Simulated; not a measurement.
# VN: levels of theory, part 4 of 4

The task, for VN: compare levels of theory.

DFT PBE, scalar-relativistic, plane waves, PAW, and further levels as typed in the inputs.

## Step 5: Relaxing cell and atoms: r2SCAN

Contents of input.yaml:

```yaml
crystal:
  lattice:
    - [0.0, 2.065, 2.065]
    - [2.065, 0.0, 2.065]
    - [2.065, 2.065, 0.0]
  atoms:
    - { symbol: V, position: [0.0, 0.0, 0.0] }
    - { symbol: "N", position: [0.5, 0.5, 0.5] }
scf:
  occupations: { method: gaussian, width: 0.1 }
output:
  forces: true
  stress: true
  eigenvalues: true
hamiltonian:
  xc: r2scan
kpoints:
  mp_grid: { grid: [16, 16, 16] }
relax:
  f_tol: 0.005
  max_steps: 60
  cell: { stress_tol: 0.02 }
```

Launch:

```bash
$ dft run input.yaml --threads 2 --pin off --max-ram 14336MiB --backend cpu --events-out ev --progress --plain --runs-dir out
```

Log:

```text
Warning: RAYON_NUM_THREADS=2 ignored (pool sized by the plan → 2); use --threads N
Engine: dft, x86_64-unknown-linux-gnu
Pseudopotentials: kind: paw
Pseudopotential: V, paw, valence charge 13, recommended cutoff 500 eV (meta_gga), V.paw
Pseudopotential: N, paw, valence charge 5, recommended cutoff 500 eV (meta_gga), N.paw
Functional definition: r2SCAN
  parameter k0 = 0.174
  parameter k1 = 0.065
  parameter a1 = 4.9479
  exchange = r2scan_x(k0 = k0, k1 = k1, a1 = a1)
  correlation = r2scan_c
Crystal: 2 atoms, lattice volume = 17.611 Å³
Basis set: ecut = 500 eV, 459 PW (Γ), exchange–correlation on 96×96×96 points (64 copies of the dense FFT grid, shifted against one another)
Bands: 13, of which v1, the nominal top of the filled ones, is band 9 counted from 1 (8 counted from 0)
Symmetry: 48 space group operations
Space group: Fm-3m (ITA 225), of the structure as read, at distance tolerance 2.6e-5 Å
k-points: 145 of 4096
Non-local potential: V, projectors of the file, l = 0: 3, l = 1: 2, l = 2: 3, l = 3: 1
Non-local potential: N, projectors of the file, l = 0: 2, l = 1: 2, l = 2: 1
PAW form: soft (Blöchl's): semilocal exchange-correlation on the pseudo side does not see the compensation charge
PAW frozen core: V, regenerated for the run's functional (the file was generated under x = pbe(κ = 0.804, μ = 0.2195149727645171), c = pbe(β = 0.06672455060314922))
PAW frozen core: N, regenerated for the run's functional (the file was generated under x = pbe(κ = 0.804, μ = 0.2195149727645171), c = pbe(β = 0.06672455060314922))
PAW one-centre angular grid: V, 590 points (default); XC on 160 Gauss nodes
PAW one-centre angular grid: N, 302 points (default); XC on 160 Gauss nodes
Initial density: superposition of atomic densities (neutral atoms: chi_scale 0, normalization atom), corrected by the library's trained network
Initial wavefunctions: pseudopotential atomic-orbital guess
Functional: x = r2scan, c = r2scan; τ floored in thin density (d = 2e-4 eV/Å³)
SCF iter   1: F=—  HF=-3304.080331 eV  |F-HF|=—  |Δ(HF+E_count)|=         —  Δρ=2.26e-2  dr2=8.49e-2  dr2_τ=1.48e-1  ethr=1.77e-3  ⟨swp⟩=4.9  Hψ=19900  notcnv=0
automatic band count: the SCF goes on with 17 bands, as 13 were too few: the levels above may hold too much charge
preconditioner: auto → none  [metal: Δε(μ)=0.012 eV  Ē_g=15.610 eV  σ=0.100 eV  W_gap=0.07  n_scr=8 (ndim 8)  ℏωp=28.0 eV  f_vac=0.000  D(μ)=1.70/eV (n_scr^D=14)  sad-step TF]
SCF iter   2: F=—  HF=-3304.174528 eV  |F-HF|=—  |Δ(HF+E_count)|=   9.42e-2  Δρ=8.00e-3  dr2=4.00e-3  dr2_τ=2.30e-3  ethr=4.72e-4  ⟨swp⟩=2.1  Hψ=5074  notcnv=0  defer=432
SCF iter   3: F=—  HF=-3304.175745 eV  |F-HF|=—  |Δ(HF+E_count)|=   1.22e-3  Δρ=4.26e-3  dr2=9.95e-4  dr2_τ=1.71e-4  ethr=2.22e-5  ⟨swp⟩=2.6  Hψ=3062  notcnv=0  defer=432
SCF iter   4: F=—  HF=-3304.176665 eV  |F-HF|=—  |Δ(HF+E_count)|=   9.20e-4  Δρ=3.82e-4  dr2=1.71e-5  dr2_τ=2.76e-6  ethr=5.53e-6  ⟨swp⟩=2.9  Hψ=3457  notcnv=0  defer=432
SCF iter   5: F=—  HF=-3304.176661 eV  |F-HF|=—  |Δ(HF+E_count)|=   3.56e-6  Δρ=8.95e-5  dr2=1.45e-6  dr2_τ=1.94e-7  ethr=9.52e-8  ⟨swp⟩=2.2  Hψ=2827  notcnv=0  defer=432
SCF iter   6: F=-3304.176661 eV  HF=-3304.176661 eV  |F-HF|=6.07e-9  |Δ(HF+E_count)|=   3.04e-7  Δρ=2.15e-5  dr2=2.42e-8  dr2_τ=4.02e-9  ethr=5.56e-10  ⟨swp⟩=6.8  Hψ=10866  notcnv=0
SCF 1 converged in 6 iterations: F = -3304.176661 eV  dr2 = 2.42e-8
relax step   1: F+E_penalty+E_count = -3304.17666080 eV  Δ(F+E_penalty+E_count) = +0.000e0 eV  max|allowed force component| = 4.207e-30 eV/Å  Δτ_max = 0.0000 Å  P = -7.081 GPa  Ω = 17.611 Å³  (6 SCF iters, dr2 threshold 1.00e-7 eV, accepted)
Crystal: 2 atoms, lattice volume = 17.343 Å³
Bands: 17, of which v1, the nominal top of the filled ones, is band 9 counted from 1 (8 counted from 0)
Initial density: handed on by an earlier stage of this run
Initial wavefunctions: those handed on with the density
iter 1 solved again at ethr=8.93e-6 eV; its pass at ethr=3.10e-3 eV (dr2=1.61e-3 eV) is discarded
SCF iter   1: F=—  HF=-3304.179924 eV  |F-HF|=—  |Δ(HF+E_count)|=         —  Δρ=2.91e-3  dr2=1.56e-3  dr2_τ=4.34e-3  ethr=8.93e-6  ⟨swp⟩=1.0  Hψ=12387  notcnv=0
preconditioner: auto → none  [metal: Δε(μ)=0.025 eV  Ē_g=15.699 eV  σ=0.100 eV  W_gap=0.14  n_scr=8 (ndim 8)  ℏωp=28.2 eV  f_vac=0.000  D(μ)=1.66/eV (n_scr^D=14)]
SCF iter   2: F=—  HF=-3304.185128 eV  |F-HF|=—  |Δ(HF+E_count)|=   5.20e-3  Δρ=3.68e-3  dr2=2.25e-3  dr2_τ=2.54e-4  ethr=8.67e-6  ⟨swp⟩=2.0  Hψ=3649  notcnv=0
SCF iter   3: F=—  HF=-3304.184709 eV  |F-HF|=—  |Δ(HF+E_count)|=   4.19e-4  Δρ=6.99e-4  dr2=5.61e-5  dr2_τ=3.83e-6  ethr=8.67e-6  ⟨swp⟩=1.2  Hψ=2546  notcnv=0
SCF iter   4: F=—  HF=-3304.184754 eV  |F-HF|=—  |Δ(HF+E_count)|=   4.55e-5  Δρ=9.49e-4  dr2=1.59e-4  dr2_τ=1.59e-5  ethr=3.12e-7  ⟨swp⟩=2.0  Hψ=3670  notcnv=0
SCF iter   5: F=—  HF=-3304.184722 eV  |F-HF|=—  |Δ(HF+E_count)|=   3.25e-5  Δρ=2.86e-4  dr2=1.52e-5  dr2_τ=9.27e-7  ethr=3.12e-7  ⟨swp⟩=2.0  Hψ=3022  notcnv=0
SCF iter   6: F=—  HF=-3304.184719 eV  |F-HF|=—  |Δ(HF+E_count)|=   2.63e-6  Δρ=5.70e-5  dr2=5.95e-7  dr2_τ=4.31e-8  ethr=8.46e-8  ⟨swp⟩=1.0  Hψ=2468  notcnv=0
SCF iter   7: F=-3304.184719 eV  HF=-3304.184719 eV  |F-HF|=2.59e-8  |Δ(HF+E_count)|=   9.63e-8  Δρ=1.47e-5  dr2=3.90e-8  dr2_τ=2.36e-9  ethr=1.11e-9  ⟨swp⟩=4.5  Hψ=8812  notcnv=0
SCF 2 converged in 7 iterations: F = -3304.184719 eV  dr2 = 3.90e-8
relax step   2: F+E_penalty+E_count = -3304.18471908 eV  Δ(F+E_penalty+E_count) = -8.058e-3 eV  max|allowed force component| = 3.668e-29 eV/Å  Δτ_max = 0.0000 Å  P = -2.220 GPa  Ω = 17.343 Å³  energy of the carried Pulay correction = +2.061e-4 eV  (7 SCF iters, dr2 threshold 2.00e-7 eV, accepted)
Crystal: 2 atoms, lattice volume = 17.223 Å³
Basis set: ecut = 500 eV, 411 PW (Γ), exchange–correlation on 96×96×96 points (64 copies of the dense FFT grid, shifted against one another)
iter 1 solved again at ethr=1.81e-6 eV; its pass at ethr=3.10e-3 eV (dr2=3.25e-4 eV) is discarded
SCF iter   1: F=—  HF=-3304.184651 eV  |F-HF|=—  |Δ(HF+E_count)|=         —  Δρ=1.32e-3  dr2=3.19e-4  dr2_τ=8.97e-4  ethr=1.81e-6  ⟨swp⟩=1.0  Hψ=12365  notcnv=0
preconditioner: auto → none  [metal: Δε(μ)=0.018 eV  Ē_g=15.771 eV  σ=0.100 eV  W_gap=0.10  n_scr=8 (ndim 8)  ℏωp=28.3 eV  f_vac=0.000  D(μ)=1.64/eV (n_scr^D=14)]
SCF iter   2: F=—  HF=-3304.185705 eV  |F-HF|=—  |Δ(HF+E_count)|=   1.05e-3  Δρ=1.66e-3  dr2=4.53e-4  dr2_τ=5.13e-5  ethr=1.77e-6  ⟨swp⟩=2.0  Hψ=3643  notcnv=0
SCF iter   3: F=—  HF=-3304.185626 eV  |F-HF|=—  |Δ(HF+E_count)|=   7.98e-5  Δρ=3.12e-4  dr2=1.11e-5  dr2_τ=7.62e-7  ethr=1.77e-6  ⟨swp⟩=1.2  Hψ=2561  notcnv=0
SCF iter   4: F=—  HF=-3304.185625 eV  |F-HF|=—  |Δ(HF+E_count)|=   2.19e-7  Δρ=4.27e-4  dr2=3.15e-5  dr2_τ=3.21e-6  ethr=6.16e-8  ⟨swp⟩=2.0  Hψ=3675  notcnv=0
SCF iter   5: F=—  HF=-3304.185619 eV  |F-HF|=—  |Δ(HF+E_count)|=   6.50e-6  Δρ=1.35e-4  dr2=3.32e-6  dr2_τ=2.04e-7  ethr=6.16e-8  ⟨swp⟩=2.1  Hψ=3011  notcnv=0
SCF iter   6: F=-3304.185618 eV  HF=-3304.185618 eV  |F-HF|=7.87e-8  |Δ(HF+E_count)|=   5.98e-7  Δρ=2.48e-5  dr2=1.11e-7  dr2_τ=8.09e-9  ethr=1.11e-9  ⟨swp⟩=3.0  Hψ=7591  notcnv=0
SCF 3 converged in 6 iterations: F = -3304.185618 eV  dr2 = 1.11e-7
relax step   3: F+E_penalty+E_count = -3304.18561826 eV  Δ(F+E_penalty+E_count) = -8.992e-4 eV  max|allowed force component| = 3.103e-29 eV/Å  Δτ_max = 0.0000 Å  P = +0.083 GPa  Ω = 17.223 Å³  energy of the carried Pulay correction = +2.992e-4 eV  (6 SCF iters, dr2 threshold 2.00e-7 eV, accepted)
Crystal: 2 atoms, lattice volume = 17.227 Å³
iter 1 solved again at ethr=5.25e-9 eV; its pass at ethr=3.10e-3 eV (dr2=9.45e-7 eV) is discarded
SCF iter   1: F=—  HF=-3304.185615 eV  |F-HF|=—  |Δ(HF+E_count)|=         —  Δρ=7.02e-5  dr2=9.32e-7  dr2_τ=1.27e-6  ethr=5.25e-9  ⟨swp⟩=1.0  Hψ=11191  notcnv=0
preconditioner: auto → none  [metal: Δε(μ)=0.013 eV  Ē_g=15.759 eV  σ=0.100 eV  W_gap=0.07  n_scr=8 (ndim 8)  ℏωp=28.3 eV  f_vac=0.000  D(μ)=1.64/eV (n_scr^D=14)]
SCF iter   2: F=—  HF=-3304.185616 eV  |F-HF|=—  |Δ(HF+E_count)|=   1.52e-6  Δρ=8.85e-5  dr2=1.29e-6  dr2_τ=1.57e-7  ethr=5.18e-9  ⟨swp⟩=2.1  Hψ=3415  notcnv=0
SCF iter   3: F=—  HF=-3304.185616 eV  |F-HF|=—  |Δ(HF+E_count)|=   2.40e-7  Δρ=1.47e-5  dr2=3.23e-8  dr2_τ=2.18e-9  ethr=5.18e-9  ⟨swp⟩=1.3  Hψ=2616  notcnv=0
SCF iter   4: F=—  HF=-3304.185616 eV  |F-HF|=—  |Δ(HF+E_count)|=   1.31e-8  Δρ=1.33e-5  dr2=3.07e-8  dr2_τ=2.16e-9  ethr=9.60e-11  ⟨swp⟩=5.0  Hψ=9573  notcnv=0
SCF iter   5: F=-3304.185616 eV  HF=-3304.185616 eV  |F-HF|=3.10e-9  |Δ(HF+E_count)|=   6.54e-9  Δρ=4.52e-6  dr2=3.76e-9  dr2_τ=7.95e-11  ethr=9.60e-11  ⟨swp⟩=2.1  Hψ=7283  notcnv=0
SCF 4 converged in 5 iterations: F = -3304.185616 eV  dr2 = 3.76e-9
relax step   4: F+E_penalty+E_count = -3304.18561603 eV  Δ(F+E_penalty+E_count) = +2.230e-6 eV  max|allowed force component| = 2.735e-29 eV/Å  Δτ_max = 0.0000 Å  P = -0.003 GPa  Ω = 17.227 Å³  energy of the carried Pulay correction = +2.959e-4 eV  (5 SCF iters, dr2 threshold 1.73e-8 eV, accepted)
Initial wavefunctions: pseudopotential atomic-orbital guess (no wavefunctions were taken with the density)
iter 1 solved again at ethr=5.98e-9 eV; its pass at ethr=3.10e-3 eV (dr2=1.08e-6 eV) is discarded
SCF iter   1: F=—  HF=-3304.185326 eV  |F-HF|=—  |Δ(HF+E_count)|=         —  Δρ=6.35e-5  dr2=9.58e-8  dr2_τ=4.06e-7  ethr=5.98e-9  ⟨swp⟩=2.2  Hψ=16702  notcnv=0
preconditioner: auto → none  [metal: Δε(μ)=0.013 eV  Ē_g=15.759 eV  σ=0.100 eV  W_gap=0.08  n_scr=8 (ndim 8)  ℏωp=28.3 eV  f_vac=0.000  D(μ)=1.64/eV (n_scr^D=14)]
SCF iter   2: F=—  HF=-3304.185326 eV  |F-HF|=—  |Δ(HF+E_count)|=   1.74e-7  Δρ=3.24e-5  dr2=2.58e-8  dr2_τ=2.84e-8  ethr=5.32e-10  ⟨swp⟩=2.1  Hψ=3147  notcnv=0
SCF iter   3: F=—  HF=-3304.185326 eV  |F-HF|=—  |Δ(HF+E_count)|=   7.24e-8  Δρ=2.25e-5  dr2=8.88e-8  dr2_τ=8.73e-9  ethr=1.44e-10  ⟨swp⟩=2.0  Hψ=3798  notcnv=0
SCF iter   4: F=—  HF=-3304.185326 eV  |F-HF|=—  |Δ(HF+E_count)|=   1.52e-8  Δρ=3.83e-6  dr2=2.32e-9  dr2_τ=2.30e-10  ethr=1.44e-10  ⟨swp⟩=2.2  Hψ=3138  notcnv=0
SCF iter   5: F=—  HF=-3304.185326 eV  |F-HF|=—  |Δ(HF+E_count)|=  1.68e-10  Δρ=1.07e-6  dr2=5.09e-11  dr2_τ=3.13e-11  ethr=1.29e-11  ⟨swp⟩=1.0  Hψ=2489  notcnv=0
SCF iter   6: F=-3304.185326 eV  HF=-3304.185326 eV  |F-HF|=0.00e0  |Δ(HF+E_count)|=  8.05e-11  Δρ=4.32e-8  dr2=2.52e-13  dr2_τ=1.22e-13  ethr=1.00e-12  ⟨swp⟩=3.0  Hψ=8773  notcnv=0
SCF 5 converged in 6 iterations: F = -3304.185326 eV  dr2 = 2.52e-13
relax step   5: F+E_penalty+E_count = -3304.18532587 eV  Δ(F+E_penalty+E_count) = +2.902e-4 eV  max|allowed force component| = 2.682e-29 eV/Å  Δτ_max = 0.0000 Å  P = -0.007 GPa  Ω = 17.227 Å³  stress off target by 7.20e-3 GPa  SCF on the basis re-selected at this cell (its energy is not comparable with the rows above)  (6 SCF iters)
basis re-selected at this cell: Δ(F+E_penalty+E_count) = +2.902e-4 eV, ΔP = -0.004 GPa vs the last step (what re-selecting the basis moved, of the pressure what is left beyond the Pulay correction that the steps carried, after the strain that the cell walked since its last selection, with what the two solves' SCF thresholds leave and, on support functions, any second-order correction that the steps lacked; it is no measure of the basis error at this ecutwfc). This SCF's stress stands 7.20e-3 GPa from its target on what of the cell is left free (relax.cell.stress_tol is 2.00e-2 GPa) and its largest allowed force component is 2.68e-29 eV/Å (relax.f_tol is 5.00e-3 eV/Å): within both
SCF converged after 6 iterations
Free energy (F): -3304.185326 eV
Harris-Foulkes:  -3304.185326 eV  (|F-HF|=0.00e0)
Internal energy: -3304.177140 eV  (E = F + TS)
E sigma→0 (E₀):  -3304.181233 eV
Entropy (-TS):   -0.008186 eV (-4.093 meV/atom)
Fermi energy:    18.906109 eV
--- Per-component energies (eV) ---
  E_band       = -115.586456
  E_kinetic    = 471.287431
  E_local      = -942.052164  (includes V_loc(G=0)·N_el)
  E_nonlocal   = -1.672845
  E_hartree    = 417.067926
  E_xc         = -187.894850
  E_vxc        = -270.691078  (∫ρ·V_xc dr)
  E_paw        = -1249.785240  (= ΣΔE_a)
  E_vpaw       = -223.550291  (= ΣTr[D̂ρ^β])
  E_aug_tail   = 0.000202  (compensation charges beyond the density's cutoff)
  E_vtau       = 16.956440  (kinetic-family band-sum trace: ∫τ·v_τ [+ j·A + Jᵃ·Aᵃ] dr)
  E_ewald      = -1810.832256
  E_core_change = -0.295345  (= ΣΔE_core)
  E_smearing   = -0.008186  (= −TS)
  E_closure    = 0.000000  (closes the sum)
  Σ components = -3304.185326   (vs F -3304.185326, Δ=0.00e0)
--- Forces (eV/Å), atoms counted from 1 ---
  atom   1  V     -0.00000000     0.00000000    -0.00000000
  atom   2  N      0.00000000    -0.00000000    -0.00000000
  max |Σ_I F_I| component: 4.50e-29 eV/Å
--- Stress (GPa, compression-positive) ---
       -0.007197      -0.000000      -0.000000
       -0.000000      -0.007197      -0.000000
       -0.000000      -0.000000      -0.007197
  P = ⅓ Tr σ = -0.0072 GPa (-0.072 kbar)
--- Band table (eV; the first three rows and the last of 145) ---
  k-point 0: bands = ["-49.2520", "-21.7336", "-21.7336", "-21.7336", "-0.3255", "16.3813", "16.3813", "16.3813", "17.2643", "17.2643", "17.2643", "18.4985", "18.4985", "25.5938", "33.8840", "39.4484", "39.4484"]
  k-point 1: bands = ["-49.2491", "-21.7547", "-21.7355", "-21.7355", "-0.2427", "15.7874", "15.9153", "15.9153", "17.4035", "17.4035", "17.6320", "18.9532", "18.9532", "25.8123", "33.8331", "39.3688", "39.3688"]
  k-point 2: bands = ["-49.2406", "-21.8143", "-21.7406", "-21.7406", "-0.0010", "14.7341", "15.1145", "15.1145", "17.6402", "17.6402", "18.0905", "19.8883", "19.8883", "26.3742", "33.6019", "39.0707", "39.0707"]
  k-point 144: bands = ["-49.1477", "-22.0449", "-22.0449", "-21.9212", "1.9371", "12.2659", "12.2659", "12.4855", "19.0042", "19.0042", "20.1168", "21.2562", "22.0164", "31.9638", "31.9638", "33.1574", "36.9060"]
--- Relaxed structure (4 steps of the walk, 4 accepted, 1 SCFs on fresh bases) ---
  F+E_penalty+E_count = -3304.18532587 eV   max|allowed force component| = 2.682e-29 eV/Å   (the final SCF, on the basis selected at the relaxed cell)
  cell:  # Å, volume = 17.2270 Å³
    - [-2.6623318871879458e-33, 2.049870307586503, 2.049870307586503]
    - [2.049870307586503, -4.5094042491125975e-33, 2.049870307586503]
    - [2.049870307586503, 2.049870307586503, -5.1718026133890245e-33]
  atoms:
    - { symbol: V, position: [1.7001500215309307e-36, -1.4572714470268908e-36, -1.4572714470109861e-36] }
    - { symbol: N, position: [0.49999999999999994, 0.49999999999999994, 0.49999999999999994] }
```

Run time: 10 s. Hardware: 2 threads of Intel Xeon 6975P-C (Granite Rapids), shared host; peak memory 0.46 GiB.

The steps of the relaxation:

| step | E - E(step 1) (eV/cell) | largest force component (eV/Å) | pressure (GPa) | volume (Å³) |
| --- | --- | --- | --- | --- |
| 1 | 0.0000 | 0.0000 | -7.08 | 17.61 |
| 2 | -0.0081 | 0.0000 | -2.22 | 17.34 |
| 3 | -0.0090 | 0.0000 | 0.08 | 17.22 |
| 4 | -0.0090 | 0.0000 | 0.00 | 17.23 |
| 5 | -0.0087 | 0.0000 | -0.01 | 17.23 |

Step 1 is the start. Step 5 repeats the geometry before it on a plane-wave basis chosen anew for that cell, so its energy need not be comparable with the rows above.

Lengths and angles in the start's conventional setting:

|  | before | after | change |
| --- | --- | --- | --- |
| a (Å) | 4.130 | 4.100 | -0.7 % |
| b (Å) | 4.130 | 4.100 | -0.7 % |
| c (Å) | 4.130 | 4.100 | -0.7 % |
| volume (Å³/atom) | 8.81 | 8.61 | -2.2 % |
| shortest distance (Å) | 2.065 | 2.050 | -0.7 % |
| space group (0.01 Å) | Fm-3m | Fm-3m | same |

Forces and stress were held to the start's 48 operations: a distortion of lower symmetry was not tested.

## Step 6: Results

This closing draws on all 4 parts.

```
step   level  volume (Å³/atom)  pressure (GPa)  energy (eV)  gap on the mesh (eV)   time
   2     PBE              8.72             0.0    -3298.353                  0.00  5.8 s
   3     LDA              8.25             0.0    -3236.792                  0.00  6.5 s
   4  PBEsol              8.45             0.0    -3266.095                  0.00  6.6 s
   5  r2SCAN              8.61             0.0    -3304.181                  0.00   10 s
```

Totals of different systems or levels have different zeros; only balanced differences at one level mean anything.

```
                           quantity                                                                      value
relaxed cell, step 2 (conventional)  a = 4.117 Å, b = 4.117 Å, c = 4.117 Å, α = 90.00°, β = 90.00°, γ = 90.00°
```

**Reading.** All levels find no gap on the mesh.
